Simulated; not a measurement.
Cu Kα1 powder pattern (kinematic, no thermal factors).
| 2θ (°) | relative intensity |
| --- | --- |
| 18.75 | 77 |
| 31.49 | 22 |
| 32.78 | 100 |
| 36.90 | 39 |
| 38.03 | 6 |
| 46.09 | 69 |
| 50.17 | 26 |
| 51.06 | 12 |
| 58.51 | 20 |
| 61.23 | 19 |
| 65.73 | 6 |
| 67.97 | 22 |
| 68.70 | 15 |
| 69.02 | 5 |
| 71.94 | 4 |
| 75.41 | 20 |
| 77.53 | 12 |
| 78.53 | 2 |
| 80.63 | 9 |
| 87.73 | 5 |
| 89.79 | 5 |

The pattern is computed from a structure relaxed with DFT PBE, scalar-relativistic, plane waves, PAW. No spin polarisation. Its elements are Al, N, Ta.

Question: Give the structure.

Answer: Ta2AlN3.
Space group P6/mmm (No. 191). a = 5.460 Å, b = 5.460 Å, c = 2.839 Å, α = 90.00°, β = 90.00°, γ = 120.00°
| atom | site | symmetry | x | y | z |
| --- | --- | --- | --- | --- | --- |
| Ta | 2d | -6m2 | 0.3333 | 0.6667 | 0.5000 |
| Al | 1a | 6/mmm | 0.0000 | 0.0000 | 0.0000 |
| N | 3f | mmm | 0.5000 | 0.0000 | 0.0000 |

A pattern alone doesn't exclude other cells with like lines; this is the one computed.

Another cell of Ta2AlN3 relaxed alike, in P-6m2, lies 298 meV/atom lower, so this cell isn't the stable form at this level.

It was reached by relaxing an invented guess, and it needn't be the stable form of this composition.

Wall times with 6 atoms in the input, where recorded: PBE cell relaxation (2 runs), 28 to 32 s each; PBE single point, 72 s. They ran on one thread of Intel Xeon 6975P-C (Granite Rapids). Each time covers all that its run computed. The hosts were shared with other jobs. The program was a development build.
